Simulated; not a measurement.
An input (plane waves, PAW) for LaAs in the rocksalt structure that has something wrong with it:

```yaml
crystal:
  lattice:
    - [0.0, 3.0975307249, 3.0975307249]
    - [3.0975307249, 0.0, 3.0975307249]
    - [3.0975307249, 3.0975307249, 0.0]
  atoms:
    - { symbol: La, position: [0.5, 0.5, 0.5] }
    - { symbol: As, position: [0.0, 0.0, 0.0] }
basis:
  ecutwfc: 420
  ecutrho_ratio: 4
kpoints:
  mp-grid: { grid: [10, 10, 10] }
hamiltonian:
  xc: pbe
scf:
  occupations: { method: gaussian, width: 0.05 }
  max_iter: 80
output:
  forces: true
  stress: true
```

Launched as:
```sh
dft run input.yaml --threads 2 --pin off --max-ram 3072MiB --backend cpu --events-out ev --progress --plain --runs-dir out
```

What is wrong with it?

A misspelt key. Against the sound input: kpoints.mp_grid: "mp_grid" → "mp-grid" (the cap on iterations is only a precaution).

What the program printed:

```
Error: YAML parse error: error: line 13 column 3: unknown field `mp-grid`, expected one of mp_grid, list, band_path, initial_grid, further_shifts
  --> <input>:13:3
   |
```

The input was refused before any iteration. It ran for 0.02 s on 2 threads of Intel(R) Xeon(R) Platinum 8488C (Sapphire Rapids), with other jobs on the host, peak memory 0.029 GiB. The run before the change (PBE, 420 eV, 10×10×10 mesh) gave:

| run | P (GPa) | gap on the mesh (eV) | cell moment (μB) | largest force component (eV/Å) |
| --- | --- | --- | --- | --- |
| sound | 0.0 | metal | – | 0.000 |

The start was a prototype's sites filled with these elements; the Crystallography Open Database holds the compound in this structure.
